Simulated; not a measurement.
A generator proposed this cell of MnIr.

```cif
data_structure
_symmetry_space_group_name_H-M 'P4/mmm'
_symmetry_Int_Tables_number 123
_cell_length_a 2.9517
_cell_length_b 2.9517
_cell_length_c 2.8617
_cell_angle_alpha 90.000
_cell_angle_beta 90.000
_cell_angle_gamma 90.000
_cell_volume 24.93
loop_
_atom_site_label
_atom_site_type_symbol
_atom_site_symmetry_multiplicity
_atom_site_Wyckoff_symbol
_atom_site_fract_x
_atom_site_fract_y
_atom_site_fract_z
_atom_site_occupancy
Mn1 Mn 1 a 0.00000 0.00000 0.00000 1
Ir1 Ir 1 d 0.50000 0.50000 0.50000 1
```

The calculation used DFT PBE, scalar-relativistic, plane waves, PAW. Cutoff 420 eV; k points 6×6×6 on the computed 2-atom cell (Γ-centred); Gaussian smearing, width 0.10 eV; collinear spin from starting moments 4.0 0.0 μB.

Energies over the elements count from the elements' standard structures at the same level, with no fitted energy shifts.

Problem. What does a single point on this coarse mesh give?

Solution. The pressure is 33.8 GPa (the mean over three directions, positive in compression), the largest force is 0.00 eV/Å (symmetry fixes the atoms), and the energy is +0.06 eV/atom against the elements. The shortest distance is 2.53 Å.

Problem. How much does it gain on relaxing, and where does it end?

Solution. Relaxing gains about 0.16 eV/atom (the start's value is from the coarse mesh, so the gain is rough) in 11 ionic steps and ends at −0.10 eV/atom on the finer mesh. The symmetry goes from P4/mmm (No. 123) to Pm-3m (No. 221). The end has the caesium chloride type. The volume per atom grows by 12.4 %, from 12.5 to 14.0 Å³. The shortest distance goes from 2.53 Å (Mn–Ir) to 2.63 Å (Mn–Ir). Conventional cell: a = 3.038 Å. Mn is surrounded by 8 Ir at 2.63 Å and 6 Mn at 3.04 Å; around Ir lie 8 Mn at 2.63 Å and 6 Ir at 3.04 Å.

The last run used collinear spin, an 18×18×18 mesh for its 2-atom cell and Gaussian smearing of 0.10 eV. These runs have no spin–orbit coupling, which can matter for Ir. The magnetic state reached may not be the lowest. The relaxation can't lower the symmetry of the start. Symmetry constrained the relaxation, so the result can be a saddle point.

Wall-clock times with 2 atoms in the input, where recorded: PBE single point, 6.5 s; PBE cell relaxation (2 runs), 21 s to 6.4 min each. They ran on one thread of Intel Xeon at 2.7 GHz. Launch command: `dft run input.yaml --threads 1 --pin off --max-ram 2560MiB --backend cpu --events-out ev --progress --plain --runs-dir out`. This isn't a like-for-like benchmark. The hosts were shared, and the program was a development build.
